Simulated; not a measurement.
**RaF2 (fluorite): zero-pressure volume and bulk modulus with BLYP**

Aim: take the cell of RaF2 (fluorite) to zero pressure with BLYP, then fit an equation of state.

Program: an electronic-structure code. Level of theory: DFT BLYP, scalar-relativistic, plane waves, PAW. These are calculated values, not measurements.

1 further run of the same task is left out (it didn't finish).

### 1 The system as given

Symmetry: Fm-3m, No. 225, cubic system. Conventional cell: a = 6.368 Å, b = 6.368 Å, c = 6.368 Å, α = 90.00°, β = 90.00°, γ = 90.00°. Ra (site symmetry m-3m) is surrounded by 8 F at 2.76 Å. Around F (site symmetry -43m) lie 4 Ra at 2.76 Å.

Structure file:

```cif
data_structure
_symmetry_space_group_name_H-M 'Fm-3m'
_symmetry_Int_Tables_number 225
_cell_length_a 6.3680
_cell_length_b 6.3680
_cell_length_c 6.3680
_cell_angle_alpha 90.000
_cell_angle_beta 90.000
_cell_angle_gamma 90.000
_cell_volume 258.23
loop_
_atom_site_label
_atom_site_type_symbol
_atom_site_symmetry_multiplicity
_atom_site_Wyckoff_symbol
_atom_site_fract_x
_atom_site_fract_y
_atom_site_fract_z
_atom_site_occupancy
Ra1 Ra 4 a 0.00000 0.00000 0.00000 1
F1 F 8 c 0.25000 0.75000 0.75000 1
```

An earlier run on this cell at PBE gave 1.87 GPa at 21.519 Å³/atom (6×6×6 mesh), mesh gap 6.09 eV.

### 2 At the given cell

Input file input.yaml:

```yaml
crystal:
  lattice:
    - [0.0, 3.1840005424, 3.1840005424]
    - [3.1840005424, 0.0, 3.1840005424]
    - [3.1840005424, 3.1840005424, 0.0]
  atoms:
    - { symbol: Ra, position: [0.0, 0.0, 0.0] }
    - { symbol: F, position: [0.25, 0.25, 0.25] }
    - { symbol: F, position: [0.75, 0.75, 0.75] }
basis:
  ecutwfc: 600
  ecutrho_ratio: 5
kpoints:
  mp_grid: { grid: [6, 6, 6] }
hamiltonian:
  xc: blyp
scf:
  occupations: { method: gaussian, width: 0.05 }
output:
  forces: true
  stress: true
  eigenvalues: true
```

Launch:

```
> dft run input.yaml --threads 4 --pin off --max-ram 6144MiB --backend cpu --events-out ev --progress --plain --runs-dir out
```

The log of the run (excerpt; [...] marks lines left out):

```text
Warning: RAYON_NUM_THREADS=4 ignored (pool sized by the plan → 4); use --threads N
[...]
Pseudopotentials: kind: paw
Pseudopotential: Ra, paw, valence charge 20, recommended cutoff 540 eV (normal), Ra.paw
Pseudopotential: F, paw, valence charge 7, recommended cutoff 420 eV (normal), F.paw
Functional definition: BLYP
[...]
Crystal: 3 atoms, lattice volume = 64.558 Å³
Basis set: ecut = 600 eV, 2109 PW (Γ), exchange–correlation on 90×90×90 points (8 copies of the dense FFT grid, shifted against one another)
Bands: 21, of which v1, the nominal top of the filled ones, is band 17 counted from 1 (16 counted from 0)
Symmetry: 48 space group operations
Space group: Fm-3m (ITA 225), of the structure as read, at distance tolerance 4.0e-5 Å
k-points: 16 of 216
[...]
SCF iter   1: F=—  HF=-17025.495365 eV  |F-HF|=—  |Δ(HF+E_count)|=         —  Δρ=2.03e-1  dr2=2.57e1  ethr=3.10e-3  ⟨swp⟩=9.9  Hψ=2262  notcnv=0
[...]
SCF iter   8: F=-17018.311724 eV  HF=-17018.311724 eV  |F-HF|=4.97e-8  |Δ(HF+E_count)|=   4.13e-7  Δρ=9.76e-6  dr2=5.86e-8  ethr=2.94e-10  ⟨swp⟩=7.1  Hψ=2150  notcnv=0
the search or the solves at the SCF's close seem to have found levels that the self-consistency loop had missed (the run counts 1). By its estimate they hold under 1e-12 electrons; where the run keeps them, the occupations were computed again with them
[...]
SCF converged after 8 iterations
Free energy (F): -17018.311724 eV
[...]
E sigma→0 (E₀):  -17018.311724 eV
Fermi energy:    8.043854 eV
[...]
--- Forces (eV/Å), atoms counted from 1 ---
  atom   1  Ra    -0.00000000     0.00000000     0.00000000
  atom   2  F      0.00000000     0.00000000     0.00000000
  atom   3  F      0.00000000    -0.00000000    -0.00000000
[...]
--- Stress (GPa, compression-positive) ---
        3.851976      -0.000000      -0.000000
        0.000000       3.851976      -0.000000
       -0.000000       0.000000       3.851976
  P = ⅓ Tr σ = 3.8520 GPa (38.520 kbar)
--- Band table (eV; the first three rows and the last of 16) ---
  k-point 0: bands = ["-53.4506", "-53.4506", "-53.4462", "-53.4462", "-53.4462", "-19.7405", "-13.9770", "-13.9197", "-1.2458", "-1.2458", "-1.2458", "3.5504", "3.5504", "3.5504", "4.8127", "4.8127", "4.8127", "11.1269", "14.8873", "14.8873", "17.0211"]
[...]
```

It took 1 s on 4 threads of Arm Neoverse V2, shared host; peak memory 0.48 GiB.

Result: volume 21.519 Å³/atom, pressure 3.85 GPa, gap on the mesh 6.17 eV.

### 3 Stepping to 22.072 Å³/atom

Edit input.yaml of step 2 so:

```diff
@@ -2,5 +2,5 @@
   lattice:
-    - [0.0, 3.1840005424, 3.1840005424]
-    - [3.1840005424, 0.0, 3.1840005424]
-    - [3.1840005424, 3.1840005424, 0.0]
+    - [0.0, 3.2110253875, 3.2110253875]
+    - [3.2110253875, 0.0, 3.2110253875]
+    - [3.2110253875, 3.2110253875, 0.0]
   atoms:
```

Launch:

```
> dft run input.yaml --threads 4 --pin off --max-ram 6144MiB --backend cpu --events-out ev --progress --plain --runs-dir out
```

The log of the run (excerpt; [...] marks lines left out):

```text
Warning: RAYON_NUM_THREADS=4 ignored (pool sized by the plan → 4); use --threads N
[...]
[... 4 set-up lines as earlier in the session ...]
[...]
Crystal: 3 atoms, lattice volume = 66.216 Å³
Basis set: ecut = 600 eV, 2229 PW (Γ), exchange–correlation on 90×90×90 points (8 copies of the dense FFT grid, shifted against one another)
Bands: 21, of which v1, the nominal top of the filled ones, is band 17 counted from 1 (16 counted from 0)
[... 2 set-up lines as earlier in the session ...]
k-points: 16 of 216
[...]
SCF iter   1: F=—  HF=-17025.616024 eV  |F-HF|=—  |Δ(HF+E_count)|=         —  Δρ=2.03e-1  dr2=2.64e1  ethr=3.10e-3  ⟨swp⟩=10.8  Hψ=2354  notcnv=0
[...]
SCF iter   8: F=-17018.343513 eV  HF=-17018.343513 eV  |F-HF|=3.82e-8  |Δ(HF+E_count)|=   3.26e-7  Δρ=8.30e-6  dr2=4.75e-8  ethr=2.94e-10  ⟨swp⟩=7.9  Hψ=2203  notcnv=0
[...]
SCF converged after 8 iterations
Free energy (F): -17018.343513 eV
[...]
E sigma→0 (E₀):  -17018.343513 eV
Fermi energy:    7.716419 eV
[...]
--- Forces (eV/Å), atoms counted from 1 ---
  atom   1  Ra    -0.00000000     0.00000000    -0.00000000
  atom   2  F      0.00000000    -0.00000000     0.00000000
  atom   3  F      0.00000000    -0.00000000     0.00000000
[...]
--- Stress (GPa, compression-positive) ---
        2.327265      -0.000000       0.000000
       -0.000000       2.327265       0.000000
        0.000000      -0.000000       2.327265
  P = ⅓ Tr σ = 2.3273 GPa (23.273 kbar)
--- Band table (eV; the first three rows and the last of 16) ---
  k-point 0: bands = ["-53.8530", "-53.8530", "-53.8484", "-53.8484", "-53.8484", "-20.1042", "-14.2164", "-14.1484", "-1.6159", "-1.6159", "-1.6159", "3.3506", "3.3506", "3.3506", "4.5543", "4.5543", "4.5543", "10.7543", "14.5093", "14.5093", "16.5425"]
[...]
```

Wall time 0.98 s (4 threads of Arm Neoverse V2, shared host); peak memory 0.48 GiB.

Result: volume 22.072 Å³/atom, pressure 2.33 GPa, gap on the mesh 6.08 eV.

### 4 Stepping to 23.095 Å³/atom

Edit input.yaml of step 3 so:

```diff
@@ -2,5 +2,5 @@
   lattice:
-    - [0.0, 3.2110253875, 3.2110253875]
-    - [3.2110253875, 0.0, 3.2110253875]
-    - [3.2110253875, 3.2110253875, 0.0]
+    - [0.0, 3.2599000125, 3.2599000125]
+    - [3.2599000125, 0.0, 3.2599000125]
+    - [3.2599000125, 3.2599000125, 0.0]
   atoms:
```

Launch:

```
> dft run input.yaml --threads 4 --pin off --max-ram 6144MiB --backend cpu --events-out ev --progress --plain --runs-dir out
```

The log of the run (excerpt; [...] marks lines left out):

```text
Warning: RAYON_NUM_THREADS=4 ignored (pool sized by the plan → 4); use --threads N
[...]
[... 4 set-up lines as earlier in the session ...]
[...]
Crystal: 3 atoms, lattice volume = 69.286 Å³
Basis set: ecut = 600 eV, 2277 PW (Γ), exchange–correlation on 90×90×90 points (8 copies of the dense FFT grid, shifted against one another)
Bands: 21, of which v1, the nominal top of the filled ones, is band 17 counted from 1 (16 counted from 0)
[... 1 set-up line as earlier in the session ...]
Space group: Fm-3m (ITA 225), of the structure as read, at distance tolerance 4.1e-5 Å
k-points: 16 of 216
[...]
SCF iter   1: F=—  HF=-17025.790765 eV  |F-HF|=—  |Δ(HF+E_count)|=         —  Δρ=2.03e-1  dr2=2.77e1  ethr=3.10e-3  ⟨swp⟩=10.0  Hψ=2274  notcnv=0
[...]
SCF iter   8: F=-17018.364921 eV  HF=-17018.364922 eV  |F-HF|=6.84e-8  |Δ(HF+E_count)|=   6.73e-8  Δρ=1.10e-5  dr2=8.12e-8  ethr=2.94e-10  ⟨swp⟩=9.1  Hψ=2157  notcnv=0
[...]
SCF converged after 8 iterations
Free energy (F): -17018.364921 eV
[...]
E sigma→0 (E₀):  -17018.364921 eV
Fermi energy:    7.156967 eV
[...]
--- Forces (eV/Å), atoms counted from 1 ---
  atom   1  Ra    -0.00000000     0.00000000    -0.00000000
  atom   2  F      0.00000000    -0.00000000     0.00000000
  atom   3  F     -0.00000000    -0.00000000    -0.00000000
[...]
--- Stress (GPa, compression-positive) ---
        0.005287       0.000000       0.000000
       -0.000000       0.005287      -0.000000
       -0.000000       0.000000       0.005287
  P = ⅓ Tr σ = 0.0053 GPa (0.053 kbar)
--- Band table (eV; the first three rows and the last of 16) ---
  k-point 0: bands = ["-54.5525", "-54.5525", "-54.5476", "-54.5476", "-54.5476", "-20.7442", "-14.6224", "-14.5417", "-2.2627", "-2.2627", "-2.2627", "3.0065", "3.0065", "3.0065", "4.1127", "4.1127", "4.1127", "10.1120", "13.8522", "13.8522", "15.7158"]
[...]
```

Wall time 0.92 s (4 threads of Arm Neoverse V2, shared host); peak memory 0.48 GiB.

This gives: volume 23.095 Å³/atom, pressure 0.01 GPa, gap on the mesh 5.91 eV.

### 5 Volume × 0.98 of the new zero

Edit input.yaml of step 4 so:

```diff
@@ -2,5 +2,5 @@
   lattice:
-    - [0.0, 3.2599000125, 3.2599000125]
-    - [3.2599000125, 0.0, 3.2599000125]
-    - [3.2599000125, 3.2599000125, 0.0]
+    - [0.0, 3.2380208297, 3.2380208297]
+    - [3.2380208297, 0.0, 3.2380208297]
+    - [3.2380208297, 3.2380208297, 0.0]
   atoms:
```

Launch:

```
> dft run input.yaml --threads 4 --pin off --max-ram 6144MiB --backend cpu --events-out ev --progress --plain --runs-dir out
```

The log of the run (excerpt; [...] marks lines left out):

```text
Warning: RAYON_NUM_THREADS=4 ignored (pool sized by the plan → 4); use --threads N
[...]
[... 4 set-up lines as earlier in the session ...]
[...]
Crystal: 3 atoms, lattice volume = 67.900 Å³
Basis set: ecut = 600 eV, 2229 PW (Γ), exchange–correlation on 90×90×90 points (8 copies of the dense FFT grid, shifted against one another)
Bands: 21, of which v1, the nominal top of the filled ones, is band 17 counted from 1 (16 counted from 0)
[... 2 set-up lines as earlier in the session ...]
k-points: 16 of 216
[...]
SCF iter   1: F=—  HF=-17025.719017 eV  |F-HF|=—  |Δ(HF+E_count)|=         —  Δρ=2.03e-1  dr2=2.71e1  ethr=3.10e-3  ⟨swp⟩=10.1  Hψ=2306  notcnv=0
[...]
SCF iter   8: F=-17018.360736 eV  HF=-17018.360736 eV  |F-HF|=6.66e-8  |Δ(HF+E_count)|=   8.36e-8  Δρ=1.09e-5  dr2=7.79e-8  ethr=2.94e-10  ⟨swp⟩=9.7  Hψ=2133  notcnv=0
[...]
SCF converged after 8 iterations
Free energy (F): -17018.360736 eV
[...]
E sigma→0 (E₀):  -17018.360736 eV
Fermi energy:    7.402327 eV
[...]
--- Forces (eV/Å), atoms counted from 1 ---
  atom   1  Ra    -0.00000000     0.00000000    -0.00000000
  atom   2  F      0.00000000     0.00000000     0.00000000
  atom   3  F      0.00000000     0.00000000    -0.00000000
[...]
--- Stress (GPa, compression-positive) ---
        0.980234      -0.000000       0.000000
        0.000000       0.980234       0.000000
        0.000000      -0.000000       0.980234
  P = ⅓ Tr σ = 0.9802 GPa (9.802 kbar)
--- Band table (eV; the first three rows and the last of 16) ---
  k-point 0: bands = ["-54.2438", "-54.2438", "-54.2390", "-54.2390", "-54.2390", "-20.4605", "-14.4448", "-14.3688", "-1.9766", "-1.9766", "-1.9766", "3.1578", "3.1578", "3.1578", "4.3064", "4.3064", "4.3064", "10.3946", "14.1422", "14.1422", "16.0798"]
[...]
```

Wall time 0.92 s (4 threads of Arm Neoverse V2, shared host); peak memory 0.48 GiB.

Read off: volume 22.633 Å³/atom, pressure 0.98 GPa, mesh gap 5.99 eV.

### 6 Volume × 1.02 of the new zero

Edit input.yaml of step 5 so:

```diff
@@ -2,5 +2,5 @@
   lattice:
-    - [0.0, 3.2380208297, 3.2380208297]
-    - [3.2380208297, 0.0, 3.2380208297]
-    - [3.2380208297, 3.2380208297, 0.0]
+    - [0.0, 3.2814893835, 3.2814893835]
+    - [3.2814893835, 0.0, 3.2814893835]
+    - [3.2814893835, 3.2814893835, 0.0]
   atoms:
```

Launch:

```
> dft run input.yaml --threads 4 --pin off --max-ram 6144MiB --backend cpu --events-out ev --progress --plain --runs-dir out
```

The log of the run (excerpt; [...] marks lines left out):

```text
Warning: RAYON_NUM_THREADS=4 ignored (pool sized by the plan → 4); use --threads N
[...]
[... 4 set-up lines as earlier in the session ...]
[...]
Crystal: 3 atoms, lattice volume = 70.671 Å³
Basis set: ecut = 600 eV, 2397 PW (Γ), exchange–correlation on 90×90×90 points (8 copies of the dense FFT grid, shifted against one another)
Bands: 21, of which v1, the nominal top of the filled ones, is band 17 counted from 1 (16 counted from 0)
[... 2 set-up lines as earlier in the session ...]
k-points: 16 of 216
[...]
SCF iter   1: F=—  HF=-17025.852795 eV  |F-HF|=—  |Δ(HF+E_count)|=         —  Δρ=2.03e-1  dr2=2.82e1  ethr=3.10e-3  ⟨swp⟩=10.1  Hψ=2294  notcnv=0
[...]
SCF iter   8: F=-17018.361143 eV  HF=-17018.361143 eV  |F-HF|=5.19e-8  |Δ(HF+E_count)|=   3.11e-8  Δρ=9.54e-6  dr2=6.34e-8  ethr=2.94e-10  ⟨swp⟩=9.9  Hψ=2217  notcnv=0
[...]
SCF converged after 8 iterations
Free energy (F): -17018.361143 eV
[...]
E sigma→0 (E₀):  -17018.361143 eV
Fermi energy:    6.922533 eV
[...]
--- Forces (eV/Å), atoms counted from 1 ---
  atom   1  Ra    -0.00000000     0.00000000     0.00000000
  atom   2  F     -0.00000000     0.00000000     0.00000000
  atom   3  F     -0.00000000    -0.00000000     0.00000000
[...]
--- Stress (GPa, compression-positive) ---
       -0.863348       0.000000      -0.000000
       -0.000000      -0.863348      -0.000000
        0.000000       0.000000      -0.863348
  P = ⅓ Tr σ = -0.8633 GPa (-8.633 kbar)
--- Band table (eV; the first three rows and the last of 16) ---
  k-point 0: bands = ["-54.8504", "-54.8504", "-54.8454", "-54.8454", "-54.8454", "-21.0196", "-14.7914", "-14.7074", "-2.5396", "-2.5396", "-2.5396", "2.8614", "2.8614", "2.8614", "3.9276", "3.9276", "3.9276", "9.8406", "13.5724", "13.5724", "15.3657"]
[...]
```

It took 0.94 s on 4 threads of Arm Neoverse V2, shared host; peak memory 0.49 GiB.

In short: volume 23.557 Å³/atom, pressure -0.86 GPa, mesh gap 5.84 eV.

### 7 Volume × 0.96 of the new zero

Edit input.yaml of step 6 so:

```diff
@@ -2,5 +2,5 @@
   lattice:
-    - [0.0, 3.2814893835, 3.2814893835]
-    - [3.2814893835, 0.0, 3.2814893835]
-    - [3.2814893835, 3.2814893835, 0.0]
+    - [0.0, 3.2158419088, 3.2158419088]
+    - [3.2158419088, 0.0, 3.2158419088]
+    - [3.2158419088, 3.2158419088, 0.0]
   atoms:
```

Launch:

```
> dft run input.yaml --threads 4 --pin off --max-ram 6144MiB --backend cpu --events-out ev --progress --plain --runs-dir out
```

The log of the run (excerpt; [...] marks lines left out):

```text
Warning: RAYON_NUM_THREADS=4 ignored (pool sized by the plan → 4); use --threads N
[...]
[... 4 set-up lines as earlier in the session ...]
[...]
Crystal: 3 atoms, lattice volume = 66.514 Å³
Basis set: ecut = 600 eV, 2229 PW (Γ), exchange–correlation on 90×90×90 points (8 copies of the dense FFT grid, shifted against one another)
Bands: 21, of which v1, the nominal top of the filled ones, is band 17 counted from 1 (16 counted from 0)
[... 2 set-up lines as earlier in the session ...]
k-points: 16 of 216
[...]
SCF iter   1: F=—  HF=-17025.635460 eV  |F-HF|=—  |Δ(HF+E_count)|=         —  Δρ=2.03e-1  dr2=2.65e1  ethr=3.10e-3  ⟨swp⟩=10.4  Hψ=2298  notcnv=0
[...]
SCF iter   8: F=-17018.347620 eV  HF=-17018.347620 eV  |F-HF|=3.77e-8  |Δ(HF+E_count)|=   3.06e-7  Δρ=8.29e-6  dr2=4.64e-8  ethr=2.94e-10  ⟨swp⟩=8.2  Hψ=2247  notcnv=0
[...]
SCF converged after 8 iterations
Free energy (F): -17018.347620 eV
[...]
E sigma→0 (E₀):  -17018.347620 eV
Fermi energy:    7.659445 eV
[...]
--- Forces (eV/Å), atoms counted from 1 ---
  atom   1  Ra    -0.00000000     0.00000000    -0.00000000
  atom   2  F      0.00000000     0.00000000    -0.00000000
  atom   3  F      0.00000000    -0.00000000     0.00000000
[...]
--- Stress (GPa, compression-positive) ---
        2.074622       0.000000      -0.000000
        0.000000       2.074622       0.000000
       -0.000000       0.000000       2.074622
  P = ⅓ Tr σ = 2.0746 GPa (20.746 kbar)
--- Band table (eV; the first three rows and the last of 16) ---
  k-point 0: bands = ["-53.9235", "-53.9235", "-53.9189", "-53.9189", "-53.9189", "-20.1682", "-14.2579", "-14.1883", "-1.6809", "-1.6809", "-1.6809", "3.3157", "3.3157", "3.3157", "4.5094", "4.5094", "4.5094", "10.6892", "14.4430", "14.4430", "16.4588"]
[...]
```

It took 0.93 s on 4 threads of Arm Neoverse V2, shared host; peak memory 0.48 GiB.

Read off: volume 22.171 Å³/atom, pressure 2.07 GPa, gap on the mesh 6.06 eV.

### 8 Volume × 1.04 of the new zero

Edit input.yaml of step 7 so:

```diff
@@ -2,5 +2,5 @@
   lattice:
-    - [0.0, 3.2158419088, 3.2158419088]
-    - [3.2158419088, 0.0, 3.2158419088]
-    - [3.2158419088, 3.2158419088, 0.0]
+    - [0.0, 3.3027983532, 3.3027983532]
+    - [3.3027983532, 0.0, 3.3027983532]
+    - [3.3027983532, 3.3027983532, 0.0]
   atoms:
```

Launch:

```
> dft run input.yaml --threads 4 --pin off --max-ram 6144MiB --backend cpu --events-out ev --progress --plain --runs-dir out
```

The log of the run (excerpt; [...] marks lines left out):

```text
Warning: RAYON_NUM_THREADS=4 ignored (pool sized by the plan → 4); use --threads N
[...]
[... 4 set-up lines as earlier in the session ...]
[...]
Crystal: 3 atoms, lattice volume = 72.057 Å³
Basis set: ecut = 600 eV, 2421 PW (Γ), exchange–correlation on 90×90×90 points (8 copies of the dense FFT grid, shifted against one another)
Bands: 21, of which v1, the nominal top of the filled ones, is band 17 counted from 1 (16 counted from 0)
[... 1 set-up line as earlier in the session ...]
Space group: Fm-3m (ITA 225), of the structure as read, at distance tolerance 4.2e-5 Å
k-points: 16 of 216
[...]
SCF iter   1: F=—  HF=-17025.904810 eV  |F-HF|=—  |Δ(HF+E_count)|=         —  Δρ=2.03e-1  dr2=2.88e1  ethr=3.10e-3  ⟨swp⟩=10.5  Hψ=2336  notcnv=0
[...]
SCF iter   8: F=-17018.350261 eV  HF=-17018.350261 eV  |F-HF|=3.89e-8  |Δ(HF+E_count)|=   7.32e-8  Δρ=8.12e-6  dr2=4.96e-8  ethr=2.94e-10  ⟨swp⟩=9.4  Hψ=2190  notcnv=0
[...]
SCF converged after 8 iterations
Free energy (F): -17018.350261 eV
[...]
E sigma→0 (E₀):  -17018.350261 eV
Fermi energy:    6.699676 eV
[...]
--- Forces (eV/Å), atoms counted from 1 ---
  atom   1  Ra    -0.00000000     0.00000000     0.00000000
  atom   2  F      0.00000000     0.00000000    -0.00000000
  atom   3  F      0.00000000     0.00000000     0.00000000
[...]
--- Stress (GPa, compression-positive) ---
       -1.637327       0.000000       0.000000
       -0.000000      -1.637327       0.000000
        0.000000       0.000000      -1.637327
  P = ⅓ Tr σ = -1.6373 GPa (-16.373 kbar)
--- Band table (eV; the first three rows and the last of 16) ---
  k-point 0: bands = ["-55.1381", "-55.1381", "-55.1330", "-55.1330", "-55.1330", "-21.2870", "-14.9526", "-14.8663", "-2.8077", "-2.8077", "-2.8077", "2.7221", "2.7221", "2.7221", "3.7506", "3.7506", "3.7506", "9.5799", "13.3022", "13.3022", "15.0289"]
[...]
```

It took 0.94 s on 4 threads of Arm Neoverse V2, shared host; peak memory 0.5 GiB.

This gives: volume 24.019 Å³/atom, pressure -1.64 GPa, gap on the mesh 5.76 eV.

### 9 Energy and pressure against volume

Energies have the smearing extrapolated to zero and count from the lowest point.

```tsv
volume (Å³/atom)	energy (meV/atom)	pressure (GPa)
22.171	5.77	2.07
22.633	1.40	0.98
23.095	0.00	0.01
23.557	1.26	-0.86
24.019	4.89	-1.64
```

volume (Å³/atom), energy (meV/atom) and a bar:
```
    22.17        5.8 ##############################
    22.63        1.4 #######
    23.10        0.0 
    23.56        1.3 #######
    24.02        4.9 #########################
```

### 10 Outcome

```
       quantity           value
             V0  23.098 Å³/atom
             B0          46 GPa
gap on the mesh         5.91 eV
    time in all           6.7 s
```

What this shows: BLYP puts the minimum at 23.10 Å³/atom, +7.3 % from the cell given, which stood at 1.9 GPa under PBE, with a bulk modulus of 46 GPa. The PAW datasets were made for PBE. Spin–orbit coupling is left out, though the cell holds Ra; in elements this heavy it can shift levels and gaps by tenths of an eV.
